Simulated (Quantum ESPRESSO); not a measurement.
# TiSe: single point with PBE

The system is TiSe.

```
Ti Se
1.0
     0.00000    3.10300    3.10300
     3.10300    0.00000    3.10300
     3.10300    3.10300    0.00000
Ti Se
1 1
Direct
  0.00240 0.99970 0.00142
  0.24289 0.24226 0.26553
```

The cell comes from a database or a generator and needn't be the stable form of this composition.

The cell isn't the ideal one: atoms moved at random, drawn with an rms of 0.05 Å.

```yaml
Program: Quantum ESPRESSO 7.5
Task: single point
Functional: PBE
Potentials_or_basis: SSSP 1.3 efficiency PBE
Cutoff: 748 eV
Density_cutoff: 5987 eV
k_mesh: 8 × 8 × 8
Occupations: fermi-dirac, width 0.05 eV
Spin: no spin polarisation
Mixing_beta: 0.5
Most_SCF_iterations: 120
SCF_threshold: 4e-10 Ry
```

| Quantity | Value |
| --- | --- |
| Pressure | -9.8 GPa |
| Largest force | 0.196 eV/Å |
| Band gap on the k mesh | none (metal or under the smearing width) |

Forces in eV/Å, atoms in the order of the input:
```
Ti   0.075  0.057 -0.172
Se  -0.075 -0.057  0.172
```

Stress tensor (GPa, compression positive):
```
-9.81  0.50 -0.16
 0.50 -9.80 -0.21
-0.16 -0.21 -9.87
```

Levels at points of the mesh, in eV from the Fermi level:
| k point | band 6 | band 7 | band 8 | band 9 | band 10 | band 11 | band 12 | band 13 |
| --- | --- | --- | --- | --- | --- | --- | --- | --- |
| (0.00, 0.00, 0.00) | -3.68 | -3.60 | -3.55 | 0.09 | 0.09 | 0.27 | 2.17 | 2.24 |
| (0.00, 0.00, -0.50) | -4.95 | -3.44 | -3.43 | 0.13 | 0.21 | 0.23 | 1.18 | 1.22 |
| (0.00, -0.50, -0.50) | -4.92 | -3.51 | -3.47 | -0.62 | 0.19 | 0.45 | 0.61 | 0.65 |
| (0.50, 0.50, 0.50) | -4.93 | -3.50 | -3.47 | 0.17 | 0.22 | 0.25 | 1.25 | 1.31 |
| (-0.50, 0.00, 0.00) | -4.91 | -3.55 | -3.53 | 0.20 | 0.24 | 0.27 | 1.34 | 1.39 |
| (0.00, -0.50, 0.00) | -4.91 | -3.55 | -3.52 | 0.20 | 0.24 | 0.26 | 1.32 | 1.38 |
| (-0.50, 0.00, -0.50) | -4.92 | -3.51 | -3.47 | -0.62 | 0.19 | 0.45 | 0.62 | 0.64 |
| (-0.50, -0.50, 0.00) | -4.92 | -3.55 | -3.43 | -0.62 | 0.19 | 0.45 | 0.59 | 0.67 |

It took 3.7 min on 1 thread of Arm Neoverse V1 (shared host), peak memory 0.41 GiB.
